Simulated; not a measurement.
# Structure optimisation: rubidium, A15

These are results of DFT, PBE, plane waves (420 eV) with PAW, scalar-relativistic, not measurements.

k-point mesh 3×3×3, Fermi-Dirac smearing 0.1 eV, no spin polarisation. Cell and atoms relax.

Starting structure:

```
Rb
1.0
     8.86563    0.00000    0.00000
     0.00000    8.86563    0.00000
     0.00000    0.00000    8.86563
Rb
8
Direct
  0.00000 0.00000 0.00000
  0.50000 0.50000 0.50000
  0.25000 0.00000 0.50000
  0.75000 0.00000 0.50000
  0.50000 0.25000 0.00000
  0.50000 0.75000 0.00000
  0.00000 0.50000 0.25000
  0.00000 0.50000 0.75000
```

**Question.** The pressure at the start is 0.2 GPa. By how much does the volume change?

**Answer.** From 87.10 to 92.14 Å³ per atom, 5.8 %. The final cell has a = 9.033 Å.

**Question.** How much energy does the relaxation gain?

**Answer.** 2.8 meV per atom.

Path of the relaxation (the plane waves are chosen anew near the end, which can shift the energy a little):

| step | E − E(final) (meV/atom) | V (Å³/atom) | P (GPa) | max force (eV/Å) |
| --- | --- | --- | --- | --- |
| 0 | 2.84 | 87.104 | 0.18 | 0.000 |
| 1 | 2.21 | 87.714 | 0.15 | 0.000 |
| 2 | 0.00 | 92.144 | 0.01 | 0.000 |
| 3 | 0.00 | 92.144 | 0.01 | 0.000 |

Timing: the PBE relaxation behind this (8 atoms in its input) took 29 s (wall time) on 2 threads (processor not recorded). The program was a development build.
